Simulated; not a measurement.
## Structures of SrOs$_{3}$: which is lowest?

Plane-wave DFT with scalar-relativistic PAW potentials, cutoff 420 eV, Γ-centred meshes chosen by cell and gap, Gaussian smearing with energies taken to zero width. Every cell was relaxed (cell and atoms) in a run of its own, within the symmetry of its start. Functional: PBE.

Relaxed structures (starts from databases or built by putting these elements on another compound's sites):
A. Pm-3m, 4 atoms in the computed cell, a = 4.126 Å; sites (symmetry × multiplicity) Sr m-3m × 1, Os 4/mm.m × 3; start: built
B. Fm-3m, 4 atoms in the computed cell, a = 6.514 Å; sites (symmetry × multiplicity) Sr m-3m × 4, Os -43m × 8 + m-3m × 4; start: built

**Question.** Rank them by energy. Could pressure change the order?

**Answer.**
```csv
structure,group,E − E(lowest) (meV/atom),V (Å³/atom),gap on mesh (eV)
B,Fm-3m,0.0,17.27,0.00
A,Pm-3m,84,17.55,0.00
```

B is lowest, 84 meV/atom under A. The lowest is also the densest of these, so pressure wouldn't bring one of the others in at first order. Other structures may lie lower than all of these, and vibrations aren't counted.

Spin-orbit coupling is left out, which matters for the bands of heavy elements.

Of two timed runs behind this (PBE cell relaxation; inputs of 4 atoms), the shorter needed 48 s of wall time and the longer 71 s, on one thread of Arm Neoverse V1. Launch command: `dft run input.yaml --threads 1 --pin off --max-ram 2560MiB --backend cpu --events-out ev --progress --plain --runs-dir out`. The hosts were shared, and the program was a development build.
